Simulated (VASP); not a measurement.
# ZnS (P6_3mc) in VASP: a series of runs

ZnS is run at these levels: PBEsol; tasks: relaxation of the atoms.

Program: VASP 6.6.1. These are calculated values, not measurements. Logs are shortened: lines on timing, memory, paths and dates and some standing lists are left out, and cuts for length are marked.

**The experiment to reproduce.**

From a printed reference work, monograph, for a bulk crystal of ZnS at 4 K: band gap 3.911 eV (direct).

The results are compared with them further down.

## 1. The cell of the first run

Symmetry: P6_3mc, No. 186, hexagonal system. Conventional cell: a = 3.782 Å, b = 3.782 Å, c = 6.240 Å, α = 90.00°, β = 90.00°, γ = 120.00°. Within 3.1 Å of Zn (site symmetry 3m) lie 4 S at 2.32 to 2.33 Å. S (site symmetry 3m) has 4 Zn at 2.32 to 2.33 Å within 3.1 Å.

## 2. Relaxation of the atoms, PBEsol (z stretched by +0.5 %, x and y held)

File INCAR:

```
SYSTEM = ZnS
  PREC = Accurate
  ENCUT = 520
  EDIFF = 1E-6
  ISMEAR = 0
  SIGMA = 0.01
  LREAL = .False.
  LASPH = .True.
  NELM = 60
  ALGO = Normal
  ISIF = 2
  LWAVE = .False.
  LCHARG = .False.
  GGA = PS
  IBRION = 2
  NSW = 50
  EDIFFG = -0.002
```

File KPOINTS:

```
regular mesh
0
Gamma
  8 8 4
  0 0 0
```

File POSCAR:

```
ZnS
1.0
    3.7815781029      0.0000000000      0.0000000000
   -1.8907890514      3.2749427035      0.0000000000
    0.0000000000      0.0000000000      6.2400058242
Zn S
2 2
Direct
    0.3333333333      0.6666666667      0.0054423638
    0.6666666667      0.3333333333      0.5054423638
    0.3333333333      0.6666666667      0.3795576362
    0.6666666667      0.3333333333      0.8795576362
```

Potentials or basis: VASP PAW PBE potentials, release 64 (Zn, S).

Run with:

```sh
$ cat potpaw_PBE.64/Zn/POTCAR potpaw_PBE.64/S/POTCAR > POTCAR
$ mpirun -np 1 vasp_std > vasp.out
```

OUTCAR:

```text
SYSTEM = ZnS
   PREC = Accurate
   ENCUT = 520
   EDIFF = 1E-6
   ISMEAR = 0
   LREAL = .False.
   LASPH = .True.
   NELM = 60
   ISIF = 2
   GGA = PS
   IBRION = 2
   NSW = 50
   EDIFFG = -0.002

 ion  position               nearest neighbor table
   1  0.333  0.667  0.005-   4 2.32   4 2.32   4 2.32   3 2.33
   2  0.667  0.333  0.505-   3 2.32   3 2.32   3 2.32   4 2.33
   3  0.333  0.667  0.380-   2 2.32   2 2.32   2 2.32   1 2.33
   4  0.667  0.333  0.880-   1 2.32   1 2.32   1 2.32   2 2.33

  LATTYP: Found a hexagonal cell.
 ALAT       =     3.7815781029
 C/A-ratio  =     1.6501062928

  Lattice vectors:

 A1 = (   3.7815781029,   0.0000000000,   0.0000000000)
 A2 = (  -1.8907890514,   3.2749427035,   0.0000000000)
 A3 = (   0.0000000000,   0.0000000000,   6.2400058242)

Analysis of symmetry for initial positions (statically):
=====================================================================
 Subroutine PRICEL returns:
 Original cell was already a primitive cell.

 Routine SETGRP: Setting up the symmetry group for a
 hexagonal supercell.

 Subroutine GETGRP returns: Found 12 space group operations
 (whereof  6 operations were pure point group operations)
 out of a pool of 24 trial point group operations.

The static configuration has the point symmetry C_3v.
 The point group associated with its full space group is C_6v.

Analysis of symmetry for dynamics (positions and initial velocities):
=====================================================================
 Subroutine PRICEL returns:
 Original cell was already a primitive cell.

 Routine SETGRP: Setting up the symmetry group for a
 hexagonal supercell.

 Subroutine GETGRP returns: Found 12 space group operations
 (whereof  6 operations were pure point group operations)
 out of a pool of 24 trial point group operations.

The dynamic configuration has the point symmetry C_3v.
 The point group associated with its full space group is C_6v.

 Subroutine INISYM returns: Found 12 space group operations
 (whereof  6 operations are pure point group operations),
 and found     1 'primitive' translations

----------------------------------------------------------------------------------------

                                     Primitive cell
[... 99 lines left out ...]
   IBRION =      2    ionic relax: 0-MD 1-quasi-New 2-CG
   NFREE  =      1    steps in history (QN), initial steepest desc. (CG)
   ISIF   =      2    stress and relaxation
   ISYM   =      2    0-nonsym 1-usesym 2-fastsym
   POTIM  = 0.5000    time-step for ionic-motion
   TEBEG  =    0.0;   TEEND  =   0.0 temperature during run
   PSTRESS=    0.0 pullay stress
   NELECT =      36.0000    total number of electrons
   NUPDOWN=      -1.0000    fix difference up-down
   EMIN   =  10.00;   EMAX   =-10.00  energy-range for DOS
   EFERMI =   0.00;   METHOD = LEGACY
   ISMEAR =     0;   SIGMA  =   0.01  broadening in eV -4-tet -1-fermi 0-gaus
   EFERMI_NEDOS =   21; number of points for ismear=-14 and -15
   IALGO  =     38    algorithm
   IMIX   =      4    mixing-type and parameters
     AMIX     =   0.40;   BMIX     =  1.00
     AMIX_MAG =   1.60;   BMIX_MAG =  1.00
  volume/ion in A,a.u.               =      19.32       130.38
  Fermi-wavevector in a.u.,A,eV,Ry     =   1.269078  2.398210 21.912994  1.610560
  Thomas-Fermi vector in A             =   2.402139
   LORBIT       =      0    0 simple, 1 ext, 2 COOP (PROOUT), +10 PAW based schemes
   GGA     = PS    functional components
   LHFCALC =     F    Hartree Fock is set to
   AEXX    =    0.0000 exact exchange contribution
   IVDW    =     0    specifies the selected vdW correction
   LEPSILON=     F    determine dielectric tensor
   LRPA    =     F    only Hartree local field effects (RPA)
 conjugate gradient relaxation of ions
 non-spin polarized calculation
 Gauss-broadening in eV      SIGMA  =   0.01
  energy-cutoff  :      520.00
  volume of cell :       77.28
 maximum number of plane-waves:      2092
   NGX = 15   NGY = 15   NGZ = 23

--------------------------------------- Ionic step        1  -------------------------------------------

 number of electron      35.9999997 magnetization

 Free energy of the ion-electron system (eV)
  ---------------------------------------------------
  ext. energy  EPLUGINS =         0.00000000
  ---------------------------------------------------
  free energy    TOTEN  =       -15.16646744 eV

  energy without entropy =      -15.16646744  energy(sigma->0) =      -15.16646744

------------------------ aborting loop because EDIFF is reached ----------------------------------------

  FORCE on cell =-STRESS in cart. coord.  units (eV):
  Direction    XX          YY          ZZ          XY          YZ          ZX
  --------------------------------------------------------------------------------------
  -------------------------------------------------------------------------------------
  Total        0.0273907      0.0273907     -0.3513679      0.0000000      0.0000000      0.0000000
  in kB        0.5678739      0.5678739     -7.2846859      0.0000000      0.0000000      0.0000000
  external PRESSURE =      -2.0496460 kB  Pullay stress =       0.0000000 kB
[... 63 lines left out ...]
--------------------------------------- Ionic step        3  -------------------------------------------

 number of electron      35.9999996 magnetization

 Free energy of the ion-electron system (eV)
  ---------------------------------------------------
  ext. energy  EPLUGINS =         0.00000000
  ---------------------------------------------------
  free energy    TOTEN  =       -15.16665708 eV

  energy without entropy =      -15.16665708  energy(sigma->0) =      -15.16665708

 E-fermi :   2.3020     XC(G=0):  -9.9413

 val. band max:        2.2405994727   @ k =   0.0000   0.0000   0.0000
 cond. band min:       4.3632424684   @ k =   0.0000   0.0000   0.0000
 fundamental gap:      2.1226429957
 Fermi energy:         2.3019661798

 k-point     1 :       0.0000    0.0000    0.0000
  band No.  band energies     occupation
      1     -11.1001      2.00000
      2     -10.1232      2.00000
      3      -4.2395      2.00000
      4      -4.2190      2.00000
      5      -4.2190      2.00000
      6      -4.1338      2.00000
[... 589 lines left out ...]
     21       7.5818      0.00000
     22       7.5818      0.00000

 [... further k-points ...]

------------------------ aborting loop because EDIFF is reached ----------------------------------------

  FORCE on cell =-STRESS in cart. coord.  units (eV):
  Direction    XX          YY          ZZ          XY          YZ          ZX
  --------------------------------------------------------------------------------------
  -------------------------------------------------------------------------------------
  Total       -0.0029622     -0.0029622     -0.2790065     -0.0000000      0.0000000      0.0000000
  in kB       -0.0614144     -0.0614144     -5.7844646     -0.0000000      0.0000000      0.0000000
  external PRESSURE =      -1.9690978 kB  Pullay stress =       0.0000000 kB
[... 19 lines left out ...]
  FREE ENERGIE OF THE ION-ELECTRON SYSTEM (eV)
  ---------------------------------------------------
  free  energy   TOTEN  =       -15.1666570764 eV

  energy  without entropy=      -15.1666570764  energy(sigma->0) =      -15.16665708

 reached required accuracy - stopping structural energy minimisation
```

OSZICAR:

```text
N       E                     dE             d eps       ncg     rms          rms(c)
DAV:   1     0.235463068032E+03    0.23546E+03   -0.17579E+04  1320   0.197E+03
DAV:   2     0.604473086116E+01   -0.22942E+03   -0.22474E+03  1386   0.378E+02
DAV:   3    -0.154788422915E+02   -0.21524E+02   -0.21430E+02  1596   0.119E+02
[... 16 lines left out ...]
DAV:   5    -0.151666215106E+02   -0.80759E-07   -0.12322E-06   890   0.833E-03
   2 F= -.15166622E+02 E0= -.15166622E+02  d E =-.154071E-03
       N       E                     dE             d eps       ncg     rms          rms(c)
DAV:   1    -0.151666227728E+02   -0.13430E-05   -0.17579E-02  1356   0.932E-01    0.515E-02
DAV:   2    -0.151666580441E+02   -0.35271E-04   -0.37947E-04  1598   0.141E-01    0.141E-02
DAV:   3    -0.151666570764E+02    0.96764E-06   -0.48438E-06  1554   0.174E-02
   3 F= -.15166657E+02 E0= -.15166657E+02  d E =-.189636E-03
```

CONTCAR:

```text
ZnS
   1.00000000000000
     3.7815781029000002    0.0000000000000000    0.0000000000000000
    -1.8907890514000001    3.2749427034999998    0.0000000000000000
     0.0000000000000000    0.0000000000000000    6.2400058241999998
  Zn              S
     2     2
Direct
     0.3333333332999970    0.6666666667000030    0.0058901552389103
     0.6666666667000030    0.3333333332999970    0.5058901552389103
     0.3333333332999970    0.6666666667000030    0.3791098447610877
     0.6666666667000030    0.3333333332999970    0.8791098447610877

  0.00000000E+00  0.00000000E+00  0.00000000E+00
  0.00000000E+00  0.00000000E+00  0.00000000E+00
  0.00000000E+00  0.00000000E+00  0.00000000E+00
  0.00000000E+00  0.00000000E+00  0.00000000E+00
```

Wall time 31 s (1 thread of AMD EPYC 9R45 (Zen 5), shared host); peak memory 0.18 GiB.

What came out:

| Quantity | Value |
| --- | --- |
| Free energy | -15.1667 eV |
| Energy gained by relaxing | 0.0 meV/atom |
| Ionic steps | 3 |
| Pressure after relaxing | -0.2 GPa |
| Band gap on the k mesh | 2.12 eV |

Step by step:
| step | energy change (eV) | largest force (eV/Å) | pressure (GPa) |
| --- | --- | --- | --- |
| 1 | 0.0000 | 0.0333 | -0.20 |
| 2 | -0.0002 | 0.0142 | -0.19 |
| 3 | -0.0002 | 0.0002 | -0.20 |

Final structure:
```cif
data_structure
_symmetry_space_group_name_H-M 'P 1'
_symmetry_Int_Tables_number 1
_cell_length_a 3.7816
_cell_length_b 3.7816
_cell_length_c 6.2400
_cell_angle_alpha 90.000
_cell_angle_beta 90.000
_cell_angle_gamma 120.000
_cell_volume 77.28
loop_
_atom_site_label
_atom_site_type_symbol
_atom_site_fract_x
_atom_site_fract_y
_atom_site_fract_z
_atom_site_occupancy
Zn1 Zn 0.33333 0.66667 0.00589 1
Zn2 Zn 0.66667 0.33333 0.50589 1
S1 S 0.33333 0.66667 0.37911 1
S2 S 0.66667 0.33333 0.87911 1
```

Caveat: the cell differs from its parent crystal (z stretched by +0.5 %, x and y held); the PAW data sets were made with another functional, which shifts forces and pressure a little.

## 3. Relaxation of the atoms, PBEsol

This run uses another cell than the first one, of 19.51 Å³/atom.

File INCAR:

```
SYSTEM = ZnS
PREC = Accurate
ENCUT = 520
EDIFF = 1E-7
ISMEAR = 0
SIGMA = 0.01
LREAL = .FALSE.
LASPH = .TRUE.
NELM = 60
ALGO = Normal
ISIF = 2
LWAVE = .FALSE.
LCHARG = .FALSE.
GGA = PS
IBRION = 2
NSW = 50
EDIFFG = -0.002
```

File KPOINTS:

```
regular mesh
0
G
  8 8 4
  0 0 0
```

Changes to POSCAR since step 2:

```diff
@@ -2,4 +2,4 @@
 1.0
-    3.7815781029      0.0000000000      0.0000000000
-   -1.8907890514      3.2749427035      0.0000000000
+    3.8004859934      0.0000000000      0.0000000000
+   -1.9002429967      3.2913174170      0.0000000000
     0.0000000000      0.0000000000      6.2400058242
```

Potentials or basis: VASP PAW PBE potentials, release 64 (Zn, S).

Run with:

```sh
$ cat potpaw_PBE.64/Zn/POTCAR potpaw_PBE.64/S/POTCAR > POTCAR
$ mpirun -np 1 vasp_std > vasp.out
```

OUTCAR:

```text
SYSTEM = ZnS
   PREC = Accurate
   ENCUT = 520
   EDIFF = 1E-7
   ISMEAR = 0
   LREAL = .FALSE.
   LASPH = .TRUE.
   NELM = 60
   ISIF = 2
   GGA = PS
   IBRION = 2
   NSW = 50
   EDIFFG = -0.002

 ion  position               nearest neighbor table
   1  0.333  0.667  0.005-   4 2.33   4 2.33   4 2.33   3 2.33
   2  0.667  0.333  0.505-   3 2.33   3 2.33   3 2.33   4 2.33
   3  0.333  0.667  0.380-   2 2.33   2 2.33   2 2.33   1 2.33
   4  0.667  0.333  0.880-   1 2.33   1 2.33   1 2.33   2 2.33

  LATTYP: Found a hexagonal cell.
[... 851 lines left out ...]
  --------------------------------------------------------------------------------------
  -------------------------------------------------------------------------------------
  Total       -0.4462636     -0.4462636     -0.4828872      0.0000000     -0.0000000      0.0000000
  in kB       -9.1602678     -9.1602678     -9.9120256      0.0000000     -0.0000000      0.0000000
  external PRESSURE =      -9.4108537 kB  Pullay stress =       0.0000000 kB

 VOLUME and BASIS-vectors are now :
 -----------------------------------------------------------------------------
  energy-cutoff  :      520.00
  volume of cell :       78.05
      direct lattice vectors                 reciprocal lattice vectors
     3.800485993  0.000000000  0.000000000     0.263124243  0.151914853  0.000000000
    -1.900242997  3.291317417  0.000000000     0.000000000  0.303829705  0.000000000
     0.000000000  0.000000000  6.240005824     0.000000000  0.000000000  0.160256261

 POSITION                                       TOTAL-FORCE (eV/Angst)
 -----------------------------------------------------------------------------------
     -0.00000      2.19421      0.03384        -0.000000     -0.000000     -0.001084
      1.90024      1.09711      3.15384         0.000000     -0.000000     -0.001084
     -0.00000      2.19421      2.36856         0.000000     -0.000000      0.001084
      1.90024      1.09711      5.48857         0.000000      0.000000      0.001084
 -----------------------------------------------------------------------------------
    total drift:                               -0.000000     -0.000000     -0.000176

  FREE ENERGIE OF THE ION-ELECTRON SYSTEM (eV)
  ---------------------------------------------------
  free  energy   TOTEN  =       -15.1645746281 eV

  energy  without entropy=      -15.1645746281  energy(sigma->0) =      -15.16457463

 reached required accuracy - stopping structural energy minimisation
```

OSZICAR:

```text
N       E                     dE             d eps       ncg     rms          rms(c)
DAV:   1     0.232794879904E+03    0.23279E+03   -0.17587E+04  1320   0.198E+03
DAV:   2     0.553318783095E+01   -0.22726E+03   -0.22184E+03  1380   0.380E+02
DAV:   3    -0.154945514068E+02   -0.21028E+02   -0.20934E+02  1638   0.118E+02
[... 11 lines left out ...]
DAV:  15    -0.151645737585E+02    0.37790E-07   -0.13784E-07  1136   0.582E-03
   1 F= -.15164574E+02 E0= -.15164574E+02  d E =-.151646E+02
       N       E                     dE             d eps       ncg     rms          rms(c)
DAV:   1    -0.151645743002E+02   -0.50392E-06   -0.18889E-04  1398   0.966E-02    0.549E-03
DAV:   2    -0.151645746470E+02   -0.34680E-06   -0.40222E-06  1604   0.145E-02    0.158E-03
DAV:   3    -0.151645746281E+02    0.18854E-07   -0.57271E-08   906   0.198E-03
   2 F= -.15164575E+02 E0= -.15164575E+02  d E =-.869662E-06
```

CONTCAR:

```text
ZnS
   1.00000000000000
     3.8004859934000002    0.0000000000000000    0.0000000000000000
    -1.9002429967000001    3.2913174170000001    0.0000000000000000
     0.0000000000000000    0.0000000000000000    6.2400058241999998
  Zn              S
     2     2
Direct
     0.3333333332999970    0.6666666667000030    0.0054226331430351
     0.6666666667000030    0.3333333332999970    0.5054226331430351
     0.3333333332999970    0.6666666667000030    0.3795773668569629
     0.6666666667000030    0.3333333332999970    0.8795773668569629

  0.00000000E+00  0.00000000E+00  0.00000000E+00
  0.00000000E+00  0.00000000E+00  0.00000000E+00
  0.00000000E+00  0.00000000E+00  0.00000000E+00
  0.00000000E+00  0.00000000E+00  0.00000000E+00
```

Wall time 26 s (1 thread of AMD EPYC 9R45 (Zen 5), shared host); peak memory 0.18 GiB.

Results:

| Item | Value |
| --- | --- |
| Free energy | -15.1646 eV |
| Energy gained by relaxing | 0.0 meV/atom |
| Ionic steps | 2 |
| Pressure after relaxing | -0.9 GPa |
| Band gap on the k mesh | 2.09 eV |

Final structure:
```cif
data_structure
_symmetry_space_group_name_H-M 'P 1'
_symmetry_Int_Tables_number 1
_cell_length_a 3.8005
_cell_length_b 3.8005
_cell_length_c 6.2400
_cell_angle_alpha 90.000
_cell_angle_beta 90.000
_cell_angle_gamma 120.000
_cell_volume 78.05
loop_
_atom_site_label
_atom_site_type_symbol
_atom_site_fract_x
_atom_site_fract_y
_atom_site_fract_z
_atom_site_occupancy
Zn1 Zn 0.33333 0.66667 0.00542 1
Zn2 Zn 0.66667 0.33333 0.50542 1
S1 S 0.33333 0.66667 0.37958 1
S2 S 0.66667 0.33333 0.87958 1
```

Caveat: the PAW data sets were made with another functional, which shifts forces and pressure a little.

## 4. Against experiment

Step 3. Measured gap of ZnS: 3.911 eV (direct; 4 K; a printed reference work, monograph). This calculation gives 2.09 eV (-1.82 eV). The value is that of PBEsol, without temperature or zero-point motion. Semilocal functionals fall short of measured gaps as a rule.
